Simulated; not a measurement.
## Quadrupolar parameters in Te4Mo3 at a changed volume

The cell is a refined structure from the COD, relaxed with PBE at fixed cell and then changed (volume scaled by 0.96, ions relaxed).

Space group R-3:H (No. 148); a = 10.0414, c = 11.5162 Å, γ = 120.00°.

```
site  Wyckoff  site symmetry       x       y       z
 Te1       6c             3.  0.0000  0.0000  0.2972
 Te3      18f              1  0.2913  0.3284  0.5815
  Mo      18f              1  0.5237  0.3534  0.4340
```

One atom of each set is listed; the run and its k-mesh use a cell of 14 atoms with edges of 6.95, 6.95, 6.95 Å.

All values are calculated (DFT, PBE, plane waves and PAW, scalar-relativistic, 420 eV cutoff, Γ-centred 5×5×5 k-points, Fermi–Dirac smearing 0.05 eV), not measured.

V_zz is the principal component of the electric field gradient with the largest magnitude, η = (V_xx − V_yy)/V_zz and C_Q = eQV_zz/h.

⁹⁵Mo: I = 5/2, Q = -22.00 mb. Nuclear quadrupole moments: year-2017 set (Pyykkö).

```json
{"site": "Te1", "atoms": "2", "first shell": "3 Mo at 2.74 Å", "V_zz (10²¹ V/m²)": "-8.54", "η": "0.00", "C_Q (MHz)": "–"}
{"site": "Te3", "atoms": "6", "first shell": "4 Mo at 2.71–2.79 Å", "V_zz (10²¹ V/m²)": "11.40", "η": "0.88", "C_Q (MHz)": "–"}
{"site": "Mo", "atoms": "6", "first shell": "4 Mo at 2.68–2.79 Å, 5 Te at 2.71–2.79 Å", "V_zz (10²¹ V/m²)": "4.01", "η": "0.45", "C_Q (MHz)": "-2.13"}
```

An axis of threefold or higher order runs through Te1, so V_zz lies along it and η is zero.

Te has no stable isotope with a ground-state quadrupole moment in the table, so no C_Q is given.

The run finds no gap above 0.1 eV (a metal, or nearly one), so the gradients can move by 10 % or more with the k-mesh. Without spin–orbit coupling the gradients at and beside Te can be off by some per cent, at some sites by more.

Cost: the run behind this (14 atoms in its input) took 28 s (wall time) on 4 threads of Intel Xeon 6975P-C (Granite Rapids), with a peak memory of 1.7 GiB. Launch command: `dft run input.yaml --threads 4 --pin off --max-ram 8192MiB --backend cpu --events-out ev --progress --plain --runs-dir out`. The host was shared with other jobs. The program was a development build.
